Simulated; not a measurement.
antiNiAs-structured BaS

Level of theory: DFT, PBE, scalar-relativistic, no spin polarisation; plane waves to 420 eV with PAW datasets, 8×8×6 k-mesh, Gaussian smearing of 0.05 eV; PAW files: the program's generated set soft_2.

```xyz
4
Lattice="4.4124 0.0000 0.0000 -2.2062 3.8212 0.0000 0.0000 0.0000 7.7539" Properties=species:S:1:pos:R:3 pbc="T T T"
Ba    0.0000    2.5475    1.9385
Ba    2.2062    1.2737    5.8154
S     0.0000    0.0000    0.0000
S     0.0000    0.0000    3.8770
```

This is a trial structure; measured cells of the compound in the Crystallography Open Database are in space group Fm-3m (rock salt).

The geometry was relaxed with PBE and stays fixed; the gap of the first row includes a band path, the others are on their meshes. A negative pressure means that the level wants a smaller cell.

```csv
level,k-mesh,gap (eV),P (GPa),rough cost (core-min)
PBE,8×8×6,1.98,0.0,–
PBE with spin–orbit coupling,8×8×6,1.98,0.0,0.8
LDA,8×8×6,1.77,-3.3,0.11
r²SCAN,"8×8×6, 500 eV",2.28,0.0,0.26
```

Q: Give the gap and the pressure for HSE06 (4×4×2).

A: Gap 2.84 eV, pressure -0.4 GPa; cost roughly 30 core-seconds.

Q: And under PBEsol (8×8×6): gap, pressure?

A: Gap 1.86 eV, pressure -2.0 GPa; cost of the order of 7 core-seconds.

**Why the levels differ.**

To first order a pressure P at this geometry moves the equilibrium volume by ΔV/V ≈ P/B0, with B0 = 40 GPa from PBE's equation of state: PBEsol −1.96/40.0 = −4.9 %, about 31.1 Å³/atom; LDA −3.25/40.0 = −8.1 %, about 30.0 Å³/atom; HSE06 −0.37/40.0 = −0.9 %, about 32.4 Å³/atom (from 32.68). These are estimates, not relaxations, and those over 6 % overshoot where the cell shrinks, since it stiffens.

The pressures rise from LDA over PBEsol to PBE. The gradient terms favour an uneven density and so weaken the binding; PBEsol's are smaller than PBE's, and LDA has none.

Spin–orbit coupling leaves the gap on the mesh nearly as it is, so the states at the edges carry little orbital momentum on heavy atoms, or both edges shift alike.

HSE06 widens the gap from 1.98 to 2.84 eV (meshes differ): its quarter of short-range exact exchange removes part of the self-interaction that holds occupied states too high in PBE.

Kohn–Sham gaps of semilocal functionals lie under measured ones, often by a third or more.

The hybrid's mesh is coarser. The hybrid's pressure is less tightly converged. Pressures are a third of the stress tensor's trace; costs are rough, on shared cores (Arm Neoverse V2).
